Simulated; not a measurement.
# NiTe: the cost of one run

Computed with an electronic-structure code (DFT PBE+U (U_eff = 1 eV on Ni d, around-mean-field double counting), plane waves, PAW, unless a step's input says otherwise).

### Step 1. The starting structure

The structure is hexagonal, space group P-6m2 (No. 187). Conventional cell: a = 3.808 Å, b = 3.808 Å, c = 3.717 Å, α = 90.00°, β = 90.00°, γ = 120.00°. Ni (site symmetry -6m2) has 6 Te at 2.88 Å in its first shell of neighbours. Te (site symmetry -6m2) has 6 Ni at 2.88 Å in its first shell of neighbours.

Structure file:

```xyz
2
Lattice="3.8084 0.0000 0.0000 -1.9042 3.2982 0.0000 0.0000 0.0000 3.7168" Properties=species:S:1:pos:R:3 pbc="T T T"
Ni    0.0000    0.0000    0.0000
Te    1.9042    1.0994    1.8584
```

Magnetic order typed: ferromagnetic.

An earlier series on this cell reached its lowest free state from «from atoms, default search», perhaps among other starts (it ended with site moments under 0.05 μB).

### Step 2. Random orbitals: single harmonics, second filling

Input file input.yaml:

```yaml
crystal:
  lattice:
    - [3.80839897, 0.0, 0.0]
    - [-1.90419949, 3.29817026, 0.0]
    - [0.0, 0.0, 3.71680871]
  atoms:
    - { symbol: Ni, position: [0.0, 0.0, 0.0], spin: 0.3 }
    - { symbol: Te, position: [0.6666666667, 0.3333333333, 0.5] }
basis:
  ecutwfc: 420
  ecutrho_ratio: 4
kpoints:
  mp_grid: { grid: [6, 6, 5] }
hamiltonian:
  xc: pbe
  hubbard:
    sites:
      - { site: 0, l: d, u_eff: 1.0, starting_ns: [{ spin: up, occupation_matrix: s0up }, { spin: down, occupation_matrix: s0down }] }
    double_counting: amf
    occupation_matrices:
      s0up:
        matrix:
          - [0.97, 0.0, 0.0, 0.0, 0.0]
          - [0.0, 0.97, 0.0, 0.0, 0.0]
          - [0.0, 0.0, 0.97, 0.0, 0.0]
          - [0.0, 0.0, 0.0, 0.02, 0.0]
          - [0.0, 0.0, 0.0, 0.0, 0.97]
      s0down:
        matrix:
          - [0.02, 0.0, 0.0, 0.0, 0.0]
          - [0.0, 0.97, 0.0, 0.0, 0.0]
          - [0.0, 0.0, 0.97, 0.0, 0.0]
          - [0.0, 0.0, 0.0, 0.97, 0.0]
          - [0.0, 0.0, 0.0, 0.0, 0.97]
    ns_hold: { iters: 12 }
scf:
  occupations: { method: gaussian, width: 0.05 }
  lower_state_search: "off"
  max_iter: 150
output:
  forces: true
  stress: true
  eigenvalues: true
  populations: true
  hubbard: { sites: [{ site: 0, l: d }] }
magnetization:
  spin_polarized: true
```

The typed matrices put 0.97 on the chosen orbitals and 0.02 on the others, and are held for 12 cycles.

The run is started by

```sh
dft run input.yaml --threads 2 --pin off --max-ram 3072MiB --backend cpu --events-out ev --progress --plain --runs-dir out
```

What time and memory should one allow on 2 threads of Arm Neoverse N1, shared host?

About 27 s, with a peak of 0.41 GiB.
